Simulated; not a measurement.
Unnamed-code input

```yaml
crystal:
  lattice:
    - [0.0, 1.812241038, 1.812241038]
    - [1.812241038, 0.0, 1.812241038]
    - [1.812241038, 1.812241038, 0.0]
  atoms:
    - { symbol: Cr, position: [0.0, 0.0, 0.0] }
hamiltonian:
  xc: hse06
  pseudopotentials:
    kind: paw
    paw:
      Cr: "pseudopotentials/Cr.paw"
basis:
  ecutwfc: 420
  fft_grid_basis: typed
kpoints:
  mp_grid: { grid: [8, 8, 8], shift: [0, 0, 0] }
magnetization:
  spin_polarized: false
scf:
  occupations: { method: fermi_dirac, width: 0.1 }
```

and its output:

```
Engine: dft, aarch64-unknown-linux-gnu
Pseudopotentials: kind: paw
Pseudopotential: Cr, paw, valence charge 14, recommended cutoff 420 eV (normal) 
Functional definition: HSE06
  parameter a = 0.25
  parameter omega = 0.11/bohr
  exchange = pbe_x - a*pbe_x_sr(omega) + a*exact_x_sr(omega)
  correlation = pbe_c
Crystal: 1 atoms, lattice volume = 11.904 Å³
Basis set: ecut = 420 eV, 259 PW (Γ)
Bands: 11, of which v1, the nominal top of the filled ones, is band 7 counted from 1 (6 counted from 0)
Symmetry: 48 space group operations
Space group: Fm-3m (ITA 225), of the structure as read, at distance tolerance 2.3e-5 Å
k-points: 29 of 512
Non-local potential: Cr, projectors of the file, l = 0: 3, l = 1: 2, l = 2: 3, l = 3: 1
PAW form: soft (Blöchl's): semilocal exchange-correlation on the pseudo side does not see the compensation charge
PAW frozen core: Cr, regenerated for the run's functional, and the local potential with it (the file was generated under x = pbe(κ = 0.804, μ = 0.2195149727645171), c = pbe(β = 0.06672455060314922))
PAW one-centre angular grid: Cr, 590 points (default); XC on 64 Gauss nodes
Initial density: superposition of atomic densities (neutral atoms: chi_scale 0, normalization atom), corrected by the library's trained network
Initial wavefunctions: pseudopotential atomic-orbital guess
Functional: x = pbe(κ = 0.804, μ = 0.2195149727645171), c = pbe(β = 0.06672455060314922), warm-up for x = pbe(κ = 0.804, μ = 0.2195149727645171) + 0.25 (exact − pbe) at short range (hse, ω = 0.20786987370883472 Å⁻¹), c = pbe(β = 0.06672455060314922); HSE06 as pw.x's `hse` composes it (authors' and Libxc's form: `xc: wpbeh`)
SCF iter   1: F=—  HF=-3377.373490 eV  |F-HF|=—  |Δ(HF+E_count)|=         —  Δρ=4.05e-3  dr2=5.95e-4  ethr=1.77e-3  ⟨swp⟩=6.7  Hψ=1285  notcnv=0
SCF iter   2: F=—  HF=-3377.373727 eV  |F-HF|=—  |Δ(HF+E_count)|=   2.37e-4  Δρ=2.12e-3  dr2=1.23e-4  ethr=4.25e-6  ⟨swp⟩=3.1  Hψ=667  notcnv=0  defer=2
SCF iter   3: F=—  HF=-3377.373790 eV  |F-HF|=—  |Δ(HF+E_count)|=   6.24e-5  Δρ=1.14e-3  dr2=6.96e-5  ethr=8.81e-7  ⟨swp⟩=3.0  Hψ=723  notcnv=0
iter 4 solved again at ethr=6.19e-10 eV; its pass at ethr=4.97e-7 eV (dr2=8.67e-8 eV) is discarded
SCF iter   4: F=—  HF=-3377.373795 eV  |F-HF|=—  |Δ(HF+E_count)|=   5.70e-6  Δρ=4.66e-5  dr2=1.09e-7  ethr=6.19e-10  ⟨swp⟩=3.9  Hψ=1400  notcnv=0
SCF iter   5: F=-3377.373795 eV  HF=-3377.373795 eV  |F-HF|=1.08e-10  |Δ(HF+E_count)|=   1.22e-8  Δρ=2.85e-6  dr2=4.62e-10  ethr=6.19e-10  ⟨swp⟩=2.2  Hψ=549  notcnv=0
SCF 1 converged in 5 iterations: F = -3377.373795 eV  dr2 = 4.62e-10
Initial density: handed on by an earlier stage of this run
Initial wavefunctions: those handed on with the density
Functional: x = pbe(κ = 0.804, μ = 0.2195149727645171) + 0.25 (exact − pbe) at short range (hse, ω = 0.20786987370883472 Å⁻¹), c = pbe(β = 0.06672455060314922); HSE06 as pw.x's `hse` composes it (authors' and Libxc's form: `xc: wpbeh`)
Exchange kernel: α = 0.2500, screened, ω = 0.2079 Å⁻¹, Wigner–Seitz truncation, v(0) = 1044.7182 eV·Å³, q-mesh 8×8×8, nearest image of the exchange supercell L = 20.50 Å, pair-density grid 12×12×12, without the augmentation charges, whose exchange is taken in its separable form by FFT convolution over the k-point mesh (sized by the pseudopotential files, 15×15×15 at the most), smooth part of the exact exchange by density-matrix convolution
Frozen-core exchange: fock
iter 1 solved again at ethr=8.23e-4 eV; its pass at ethr=1.00e-1 eV (dr2=1.15e-1 eV) is discarded
SCF iter   1: F=—  HF=-3375.064704 eV  |F-HF|=—  |Δ(HF+E_count)|=         —  Δρ=4.03e-2  dr2=1.59e-1  ethr=8.23e-4  ⟨swp⟩=3.2  Hψ=1422  notcnv=0
SCF iter   2: F=—  HF=-3375.020677 eV  |F-HF|=—  |Δ(HF+E_count)|=   4.40e-2  Δρ=2.10e-2  dr2=4.75e-2  ethr=8.23e-4  ⟨swp⟩=3.2  Hψ=934  notcnv=0
SCF iter   3: F=—  HF=-3375.009760 eV  |F-HF|=—  |Δ(HF+E_count)|=   1.09e-2  Δρ=3.62e-3  dr2=5.54e-3  ethr=2.36e-4  ⟨swp⟩=3.0  Hψ=798  notcnv=0
SCF iter   4: F=—  HF=-3375.009644 eV  |F-HF|=—  |Δ(HF+E_count)|=   1.17e-4  Δρ=2.43e-4  dr2=5.11e-3  ethr=2.07e-6  ⟨swp⟩=3.0  Hψ=605  notcnv=0
SCF iter   5: F=—  HF=-3375.027904 eV  |F-HF|=—  |Δ(HF+E_count)|=   1.83e-2  Δρ=3.31e-3  dr2=2.48e-3  ethr=3.04e-8  ⟨swp⟩=4.7  Hψ=1145  notcnv=0
SCF iter   6: F=—  HF=-3375.032628 eV  |F-HF|=—  |Δ(HF+E_count)|=   4.72e-3  Δρ=7.55e-4  dr2=1.29e-4  ethr=3.04e-8  ⟨swp⟩=4.6  Hψ=1161  notcnv=0
SCF iter   7: F=—  HF=-3375.032755 eV  |F-HF|=—  |Δ(HF+E_count)|=   1.27e-4  Δρ=1.11e-3  dr2=1.16e-4  ethr=3.04e-8  ⟨swp⟩=4.0  Hψ=901  notcnv=0
SCF iter   8: F=-3375.032723 eV  HF=-3375.032723 eV  |F-HF|=2.40e-7  |Δ(HF+E_count)|=   3.20e-5  Δρ=4.78e-5  dr2=1.23e-6  ethr=3.04e-8  ⟨swp⟩=4.0  Hψ=873  notcnv=0
SCF 2 stopped early in 8 iterations: F = -3375.032723 eV  dr2 = 1.23e-6
hybrid outer 1: dexx = +3.831e-2 eV, tail = 9.15e-5 eV
Exchange kernel: α = 0.2500, screened, ω = 0.2079 Å⁻¹, Wigner–Seitz truncation, v(0) = 1044.7182 eV·Å³, q-mesh 8×8×8, nearest image of the exchange supercell L = 20.50 Å, pair-density grid 12×12×12, without the augmentation charges, whose exchange is taken in its separable form by FFT convolution over the k-point mesh (sized by the pseudopotential files, 15×15×15 at the most), smooth part of the exact exchange by density-matrix convolution
Frozen-core exchange: fock
SCF iter   1: F=—  HF=-3375.032743 eV  |F-HF|=—  |Δ(HF+E_count)|=         —  Δρ=1.87e-4  dr2=1.59e-6  ethr=3.27e-6  ⟨swp⟩=3.2  Hψ=764  notcnv=0
SCF iter   2: F=—  HF=-3375.032745 eV  |F-HF|=—  |Δ(HF+E_count)|=   1.16e-6  Δρ=9.10e-5  dr2=2.76e-7  ethr=1.06e-8  ⟨swp⟩=3.7  Hψ=697  notcnv=0
SCF iter   3: F=-3375.032745 eV  HF=-3375.032745 eV  |F-HF|=2.97e-9  |Δ(HF+E_count)|=   8.42e-8  Δρ=4.71e-5  dr2=5.32e-8  ethr=1.75e-9  ⟨swp⟩=2.2  Hψ=560  notcnv=0  defer=4
SCF 3 converged in 3 iterations: F = -3375.032745 eV  dr2 = 5.32e-8
hybrid outer 2: dexx = +1.783e-6 eV, tail = 2.30e-7 eV, Δε = 3.77e-3 eV (about 2.58e-4 eV left of the loop's levels)
hybrid SCF converged: 2 outer / 11 inner (+5 warm-up), last move |dexx| = 1.78e-6 eV, tail = 2.30e-7 eV
Stability not checked: this state was not tested for a lower state beside it, because the functional holds exact exchange (a hybrid, or Hartree-Fock), whose exchange loop this test does not read (fock_operator; see scf.lower_state_search)
Free energy (F): -3375.032745 eV
Frozen-core exchange: fock
Harris-Foulkes:  -3375.032745 eV  (|F-HF|=2.97e-9)
Internal energy: -3374.988315 eV  (E = F + TS)
E sigma→0 (E₀):  -3375.010530 eV
Entropy (-TS):   -0.044430 eV (-44.430 meV/atom)
Fermi energy:    18.272486 eV
--- Per-component energies (eV) ---
  E_band       = -190.674007
  E_kinetic    = 342.970589
  E_local      = -1194.078372  (includes V_loc(G=0)·N_el)
  E_nonlocal   = 76.560441
  E_hartree    = 517.192245
  E_xc         = -112.031564
  E_vxc        = -141.732575  (∫ρ·V_xc dr)
  E_exx        = -53.535342  (= α·E_x^exact, valence–valence)
  E_paw        = -1166.793378  (= ΣΔE_a)
  E_vpaw       = -201.706284  (= ΣTr[D̂ρ^β])
  E_aug_tail   = 0.000392  (compensation charges beyond the density's cutoff)
  E_ewald      = -1785.082098
  E_core_change = -0.191228  (= ΣΔE_core)
  E_smearing   = -0.044430  (= −TS)
  E_closure    = -0.000000  (closes the sum)
  Σ components = -3375.032745   (vs F -3375.032745, Δ=4.55e-13)
--- Band table (eV; the first three rows and the last of 29) ---
  k-point 0: bands = ["-58.6057", "-27.7023", "-27.7023", "-27.7023", "9.6154", "17.4467", "17.4467", "17.4467", "20.6236", "20.6236"]
  k-point 1: bands = ["-58.5782", "-27.8464", "-27.7197", "-27.7197", "10.3077", "17.1264", "17.7222", "17.7222", "20.4824", "20.4824"]
  k-point 2: bands = ["-58.5114", "-28.1876", "-27.7609", "-27.7609", "12.0164", "16.6804", "18.0767", "18.0767", "20.5159", "20.5159"]
  k-point 28: bands = ["-58.3543", "-28.3030", "-28.3030", "-28.0445", "15.0192", "16.1381", "16.1381", "20.2294", "21.6214", "29.2115"]
  guard bands above this table: 1 of the run's 11 bands, where the rule asks 2: the bands that hold charge and the lowest empty level above them stay in the table. The solve was not asked for them (output.publish_guard_bands: true or output.eigenvalues: true publishes all)
```

Launched by

```sh
dft run input.yaml --threads 4 --pin off --max-ram 8192MiB --backend cpu --events-out ev --progress --plain --runs-dir out
```

On 4 threads of Arm Neoverse V1 (shared host) this took about 3.1 s of wall time and 8.7 s of CPU time, with 0.71 GiB at the peak.
